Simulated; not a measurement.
# C: from pressures at one cell to lattice constants

```cif
data_structure
_symmetry_space_group_name_H-M 'Fd-3m:1'
_symmetry_Int_Tables_number 227
_cell_length_a 3.5716
_cell_length_b 3.5716
_cell_length_c 3.5716
_cell_angle_alpha 90.000
_cell_angle_beta 90.000
_cell_angle_gamma 90.000
_cell_volume 45.56
loop_
_atom_site_label
_atom_site_type_symbol
_atom_site_symmetry_multiplicity
_atom_site_Wyckoff_symbol
_atom_site_fract_x
_atom_site_fract_y
_atom_site_fract_z
_atom_site_occupancy
C1 C 8 b 0.00000 0.00000 0.50000 1
```

The runs use the primitive cell with vectors (0.000, 1.786, 1.786), (1.786, 0.000, 1.786), (1.786, 1.786, 0.000) Å, to which the k mesh refers.

The cell was built from the diamond type and relaxed in the same program, and has space group Fd-3m; it needn't be a known or the stable phase.

All-electron LAPW, scalar-relativistic.

Settings: a Γ-centred 13×13×13 k mesh, Fermi–Dirac smearing of 0.05 eV, basis error target 0.5 meV/atom, no spin polarisation.

With PBE, a Birch–Murnaghan fit over five volumes gives V0 = 5.69 Å³/atom, B0 = 433.4 GPa and B0′ = 3.70. At the listed cell (5.69 Å³/atom) the functionals give these pressures:

```
functional  P (GPa)
       PBE    -0.02
       LDA   -14.67
    PBEsol    -6.52
    r²SCAN    -4.40
```

(1) Taking the stiffness at this cell, B = B0 + B0′P = 433.4 GPa, to hold for all functionals, estimate each one's zero-pressure volume for this shape.

(2) A second PBEsol run at V/V(cell) = 1.04 gives -22.1 GPa. Use both PBEsol points to improve its estimate.

Answers

(1) Murnaghan's form from the cell, V0 = V (1 − B0′P/B)^(−1/B0′), gives LDA 5.52, PBEsol 5.61, r²SCAN 5.64 Å³/atom, against 5.69 for PBE; in length, LDA -1.1 %, PBEsol -0.5 %, r²SCAN -0.3 % from PBE. Each functional's own stiffness differs, by 20 to 30 % at times, and the shifts of volume are uncertain by as much.

(2) The mean modulus over that step is −ΔP/Δln V = 396 GPa. A Murnaghan curve with the same B0′ through both points has B0 = 450 GPa and V0 = 5.61 Å³/atom, which confirms the first estimate of 5.61.

Cost: 9 timed runs behind this (inputs of 2 atoms) needed 4.7 to 18 s of wall time each (median 14 s), on one thread (processor not recorded). Launch command of the longest: `dft run input.yaml --threads 1 --pin off --max-ram 2048MiB --backend cpu --events-out ev --progress --plain --runs-dir out`. The program was a development build.
